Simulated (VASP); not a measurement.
The system is SrTe.

```
Sr Te
1.0
     0.00000    3.72483    3.59111
     3.72483    0.00000    3.59111
     3.72483    3.72483    0.00000
Sr Te
1 1
Direct
  0.00000 0.00000 0.00000
  0.25000 0.25000 0.25000
```

The cell was built by a generator and needn't be a form met in nature.

The cell isn't the ideal one: uniaxial_z strain -3.6%.

Base run:

* Program: VASP 6.6.1
* Functional: PBE
* Potentials or basis: VASP PAW PBE potentials, release 64 (Sr_sv, Te)
* Cutoff: 520 eV
* k mesh: 6 × 6 × 6
* Occupations: fermi-dirac, width 0.02 eV
* Spin: no spin polarisation

Its results: band gap on the k mesh 2.81 eV, indirect (least direct gap 2.99 eV); pressure 1.1 GPa.

The run is repeated on the same cell with these changes: functional from PBE to r2SCAN; occupations from fermi-dirac, width 0.02 eV to gaussian, width 0.01 eV. What comes out?

Band gap on the k mesh 3.28 eV, indirect (least direct gap 3.38 eV); pressure 0.9 GPa.

Caveats: spin-orbit coupling is left out, which moves the levels of the heavy elements; the PAW data sets were made with another functional, which shifts forces and pressure a little (some runs).

A k mesh can miss the band edges.

Wall-clock times with 2 atoms in the input: PBE single point, 18 s; r2SCAN single point, 73 s. They ran on one MPI rank of Intel Xeon 6975P-C (Granite Rapids). Launch command: `mpirun -np 1 vasp_std > vasp.out`. Each time covers all that its run computed. The hosts were shared with other jobs, which can slow a run.
